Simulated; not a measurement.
Input

```yaml
crystal:
  lattice:
    - [-1.3551318019, 1.3551318019, 1.3551318019]
    - [1.3551318019, -1.3551318019, 1.3551318019]
    - [1.3551318019, 1.3551318019, -1.3551318019]
  atoms:
    - { symbol: Ni, position: [0.0, 0.0, 0.0], spin: 0.612 }
hamiltonian:
  xc: rpbe
  pseudopotentials:
    kind: paw
    paw:
      Ni: "pseudopotentials/Ni.paw"
basis:
  ecutwfc: 420
  fft_grid_basis: typed
kpoints:
  mp_grid: { grid: [18, 18, 18], shift: [0, 0, 0] }
magnetization:
  spin_polarized: true
scf:
  occupations: { method: fermi_dirac, width: 0.05 }
  lower_state_search: "off"
output:
  stress: true
```

Terminal output

```
Engine: dft, aarch64-unknown-linux-gnu
Pseudopotentials: kind: paw
Pseudopotential: Ni, paw, valence charge 18, recommended cutoff 420 eV (normal) 
Functional definition: RPBE
  parameter kappa = 0.804
  parameter beta = 0.06672455060314922
  exchange = rpbe_x(kappa = kappa, mu = beta*pi^2/3)
  correlation = pbe_c(beta = beta)
Crystal: 1 atoms, lattice volume = 9.954 Å³
Basis set: ecut = 420 eV, 201 PW (Γ)
Bands: 14, of which v1, the nominal top of the filled ones, is band 9 counted from 1 (8 counted from 0)
Symmetry: 48 space group operations
Space group: Im-3m (ITA 229), of the structure as read, at distance tolerance 2.2e-5 Å
Magnetic group: BNS 229.140 (UNI 1642), of the structure as read, at distance tolerance 2.2e-5 Å
k-points: 195 of 5832
Non-local potential: Ni, projectors of the file, l = 0: 3, l = 1: 2, l = 2: 3, l = 3: 1
PAW form: soft (Blöchl's): semilocal exchange-correlation on the pseudo side does not see the compensation charge
PAW frozen core: Ni, regenerated for the run's functional, and the local potential with it (the file was generated under x = pbe(κ = 0.804, μ = 0.2195149727645171), c = pbe(β = 0.06672455060314922))
PAW one-centre angular grid: Ni, 590 points (default); XC on 64 Gauss nodes
Initial density: superposition of atomic densities (chi_scale 0.1, normalization cell)
Starting moments: Σ|m| = 0.612 μB on 1 of 1 site
Initial wavefunctions: pseudopotential atomic-orbital guess
Functional: x = rpbe, c = pbe(β = 0.06672455060314922)
iter 1 solved again at ethr=2.45e-4 eV; its pass at ethr=3.10e-3 eV (dr2=4.41e-2 eV) is discarded
SCF iter   1: F=—  HF=-5844.517258 eV  |F-HF|=—  |Δ(HF+E_count)|=         —  Δρ=2.36e-2 (↑1.63e-2 ↓2.36e-2)  dr2=4.32e-2  dr2_m=6.26e-3  M=0.490 μB ∫|m|=0.505 μB  β_m=0.30  ethr=2.45e-4  ⟨swp⟩=1.0  Hψ=37184  notcnv=0
SCF iter   2: F=—  HF=-5844.519849 eV  |F-HF|=—  |Δ(HF+E_count)|=   2.59e-3  Δρ=1.23e-2 (↑6.30e-3 ↓1.23e-2)  dr2=2.68e-3  dr2_m=3.40e-3  M=0.486 μB ∫|m|=0.507 μB  β_m=0.30  ethr=2.40e-4  ⟨swp⟩=2.9  Hψ=9394  notcnv=0
SCF iter   3: F=—  HF=-5844.523421 eV  |F-HF|=—  |Δ(HF+E_count)|=   3.57e-3  Δρ=1.02e-2 (↑6.48e-3 ↓1.02e-2)  dr2=5.08e-3  dr2_m=1.89e-3  M=0.484 μB ∫|m|=0.512 μB  β_m=1.00  ethr=1.49e-5  ⟨swp⟩=2.2  Hψ=9621  notcnv=0
SCF iter   4: F=—  HF=-5844.530158 eV  |F-HF|=—  |Δ(HF+E_count)|=   6.74e-3  Δρ=2.64e-3 (↑2.64e-3 ↓9.64e-4)  dr2=2.84e-4  dr2_m=2.61e-4  M=0.479 μB ∫|m|=0.524 μB  β_m=1.00  ethr=1.49e-5  ⟨swp⟩=2.2  Hψ=11356  notcnv=0
SCF iter   5: F=—  HF=-5844.530683 eV  |F-HF|=—  |Δ(HF+E_count)|=   5.25e-4  Δρ=2.08e-3 (↑2.08e-3 ↓5.78e-4)  dr2=3.01e-4  dr2_m=8.94e-5  M=0.481 μB ∫|m|=0.530 μB  β_m=1.00  ethr=1.58e-6  ⟨swp⟩=1.9  Hψ=7736  notcnv=0
SCF iter   6: F=—  HF=-5844.531090 eV  |F-HF|=—  |Δ(HF+E_count)|=   4.07e-4  Δρ=9.60e-4 (↑6.05e-4 ↓9.60e-4)  dr2=1.05e-5  dr2_m=5.32e-5  M=0.484 μB ∫|m|=0.535 μB  β_m=1.00  ethr=1.58e-6  ⟨swp⟩=1.1  Hψ=5656  notcnv=0
SCF iter   7: F=—  HF=-5844.531370 eV  |F-HF|=—  |Δ(HF+E_count)|=   2.81e-4  Δρ=7.05e-4 (↑7.05e-4 ↓6.32e-4)  dr2=6.07e-7  dr2_m=4.05e-5  M=0.488 μB ∫|m|=0.539 μB  β_m=1.00  ethr=5.82e-8  ⟨swp⟩=2.5  Hψ=8362  notcnv=0
SCF iter   8: F=—  HF=-5844.531570 eV  |F-HF|=—  |Δ(HF+E_count)|=   2.00e-4  Δρ=6.43e-4 (↑6.10e-4 ↓6.43e-4)  dr2=1.31e-7  dr2_m=3.57e-5  M=0.491 μB ∫|m|=0.542 μB  β_m=1.00  ethr=5.56e-10  ⟨swp⟩=4.9  Hψ=19877  notcnv=0
SCF iter   9: F=—  HF=-5844.531710 eV  |F-HF|=—  |Δ(HF+E_count)|=   1.40e-4  Δρ=6.30e-4 (↑5.59e-4 ↓6.30e-4)  dr2=4.04e-7  dr2_m=3.21e-5  M=0.494 μB ∫|m|=0.546 μB  β_m=1.00  ethr=5.56e-10  ⟨swp⟩=4.8  Hψ=19428  notcnv=0
SCF iter  10: F=—  HF=-5844.531809 eV  |F-HF|=—  |Δ(HF+E_count)|=   9.92e-5  Δρ=5.62e-4 (↑5.62e-4 ↓5.42e-4)  dr2=3.11e-8  dr2_m=2.78e-5  M=0.497 μB ∫|m|=0.549 μB  β_m=1.00  ethr=5.56e-10  ⟨swp⟩=2.9  Hψ=21827  notcnv=0
SCF iter  11: F=—  HF=-5844.531883 eV  |F-HF|=—  |Δ(HF+E_count)|=   7.40e-5  Δρ=5.25e-4 (↑5.25e-4 ↓5.09e-4)  dr2=1.47e-8  dr2_m=2.44e-5  M=0.499 μB ∫|m|=0.552 μB  β_m=1.00  ethr=1.73e-10  ⟨swp⟩=4.5  Hψ=18501  notcnv=0
SCF iter  12: F=—  HF=-5844.531940 eV  |F-HF|=—  |Δ(HF+E_count)|=   5.64e-5  Δρ=4.89e-4 (↑4.89e-4 ↓4.71e-4)  dr2=1.62e-8  dr2_m=2.10e-5  M=0.502 μB ∫|m|=0.555 μB  β_m=1.00  ethr=8.16e-11  ⟨swp⟩=4.5  Hψ=18307  notcnv=0
SCF iter  13: F=—  HF=-5844.531984 eV  |F-HF|=—  |Δ(HF+E_count)|=   4.43e-5  Δρ=4.57e-4 (↑4.57e-4 ↓4.32e-4)  dr2=2.96e-8  dr2_m=1.80e-5  M=0.504 μB ∫|m|=0.558 μB  β_m=1.00  ethr=8.16e-11  ⟨swp⟩=4.4  Hψ=18204  notcnv=0
SCF iter  14: F=—  HF=-5844.532020 eV  |F-HF|=—  |Δ(HF+E_count)|=   3.56e-5  Δρ=4.25e-4 (↑4.25e-4 ↓3.93e-4)  dr2=4.96e-8  dr2_m=1.53e-5  M=0.506 μB ∫|m|=0.560 μB  β_m=1.00  ethr=8.16e-11  ⟨swp⟩=4.4  Hψ=18113  notcnv=0
SCF iter  15: F=—  HF=-5844.532049 eV  |F-HF|=—  |Δ(HF+E_count)|=   2.90e-5  Δρ=3.94e-4 (↑3.94e-4 ↓3.58e-4)  dr2=6.38e-8  dr2_m=1.29e-5  M=0.508 μB ∫|m|=0.562 μB  β_m=0.30  ethr=8.16e-11  ⟨swp⟩=4.3  Hψ=17976  notcnv=0
Mixer restart at iter 15: flushing history
spin-set hold released at iteration 15 (site moments' squared step at or under half its running peak, from the soft ceiling on): the magnetisation degrees of freedom join the quasi-Newton model from the next iteration; the mixer history was flushed
SCF iter  16: F=—  HF=-5844.532091 eV  |F-HF|=—  |Δ(HF+E_count)|=   4.25e-5  Δρ=5.80e-4 (↑5.67e-4 ↓5.80e-4)  dr2=4.18e-8  dr2_m=3.00e-5  M=0.510 μB ∫|m|=0.564 μB  β_m=0.65  ethr=8.16e-11  ⟨swp⟩=4.6  Hψ=18560  notcnv=0
SCF iter  17: F=—  HF=-5844.532142 eV  |F-HF|=—  |Δ(HF+E_count)|=   5.04e-5  Δρ=8.46e-4 (↑8.46e-4 ↓7.97e-4)  dr2=1.15e-7  dr2_m=6.15e-5  M=0.513 μB ∫|m|=0.568 μB  β_m=0.31  ethr=8.16e-11  ⟨swp⟩=4.9  Hψ=19737  notcnv=0
SCF iter  18: F=—  HF=-5844.532159 eV  |F-HF|=—  |Δ(HF+E_count)|=   1.78e-5  Δρ=8.26e-4 (↑1.12e-4 ↓8.26e-4)  dr2=3.50e-5  dr2_m=1.67e-5  M=0.516 μB ∫|m|=0.571 μB  β_m=0.25  ethr=8.16e-11  ⟨swp⟩=3.5  Hψ=13262  notcnv=0
SCF iter  19: F=—  HF=-5844.532173 eV  |F-HF|=—  |Δ(HF+E_count)|=   1.34e-5  Δρ=1.11e-4 (↑1.11e-4 ↓1.08e-4)  dr2=6.86e-9  dr2_m=1.07e-6  M=0.520 μB ∫|m|=0.577 μB  β_m=0.63  ethr=8.16e-11  ⟨swp⟩=2.4  Hψ=23545  notcnv=0
SCF iter  20: F=—  HF=-5844.532187 eV  |F-HF|=—  |Δ(HF+E_count)|=   1.41e-5  Δρ=1.02e-4 (↑1.02e-4 ↓9.28e-5)  dr2=6.05e-9  dr2_m=8.66e-7  M=0.526 μB ∫|m|=0.584 μB  β_m=0.81  ethr=3.81e-11  ⟨swp⟩=5.0  Hψ=20146  notcnv=0
iter 21 did not close the SCF: its close was put off for a magnetic moment that had not settled (scf_convergence_deferred on its scf_iter line)
SCF iter  21: F=-5844.532187 eV  HF=-5844.532187 eV  |F-HF|=8.08e-9  |Δ(HF+E_count)|=   4.07e-7  Δρ=1.90e-5 (↑1.40e-5 ↓1.90e-5)  dr2=1.06e-9  dr2_m=2.43e-8  M=0.525 μB ∫|m|=0.583 μB  β_m=0.91  ethr=3.36e-11  ⟨swp⟩=4.1  Hψ=17480  notcnv=0
SCF iter  22: F=-5844.532187 eV  HF=-5844.532187 eV  |F-HF|=3.96e-10  |Δ(HF+E_count)|=   1.47e-8  Δρ=3.20e-6 (↑2.71e-6 ↓3.20e-6)  dr2=1.38e-11  dr2_m=7.76e-10  M=0.525 μB ∫|m|=0.583 μB  ethr=5.88e-12  ⟨swp⟩=1.7  Hψ=16339  notcnv=0
SCF 1 converged in 22 iterations: F = -5844.532187 eV  dr2 = 1.38e-11
SCF converged after 22 iterations
Magnetization: 0.5251 μB (9.2626 up, 8.7374 down)
Absolute magnetization: 0.5834 μB (∫|ρ↑−ρ↓|, with the PAW one-centre terms)
Spin contamination: 0.0048 ħ² per cell (⟨S²⟩ above its minimum at these occupations)
Per-site moments (μB) at R_I (Å): [(0.5521078839351544, 0.9682023168853048)]
Free energy (F): -5844.532187 eV
Harris-Foulkes:  -5844.532187 eV  (|F-HF|=3.96e-10)
Internal energy: -5844.518878 eV  (E = F + TS)
E sigma→0 (E₀):  -5844.525533 eV
Entropy (-TS):   -0.013309 eV (-13.309 meV/atom)
Fermi energy:    20.280854 eV
--- Per-component energies (eV) ---
  E_band       = -246.740019
  E_kinetic    = 284.099286
  E_local      = -3291.313188  (includes V_loc(G=0)·N_el)
  E_nonlocal   = 635.637053
  E_hartree    = 1379.941334
  E_xc         = -85.647075
  E_vxc        = -110.398071  (∫ρ·V_xc dr)
  E_paw        = -1634.879139  (= ΣΔE_a)
  E_vpaw       = -524.648345  (= ΣTr[D̂ρ^β])
  E_aug_tail   = 0.000513  (compensation charges beyond the density's cutoff)
  E_ewald      = -3132.313318
  E_core_change = -0.044345  (= ΣΔE_core)
  E_smearing   = -0.013309  (= −TS)
  E_closure    = 0.000000  (closes the sum)
  Σ components = -5844.532187   (vs F -5844.532187, Δ=0.00e0)
--- Stress (GPa, compression-positive) ---
       30.480452       0.000000      -0.000000
        0.000000      30.480452       0.000000
        0.000000       0.000000      30.480452
  P = ⅓ Tr σ = 30.4805 GPa (304.805 kbar)
```

Timing: the RPBE equation of state behind this needed 5.2 s of wall time on 2 threads of Arm Neoverse V2. The host was shared, so the time is rough. The program was a development build.
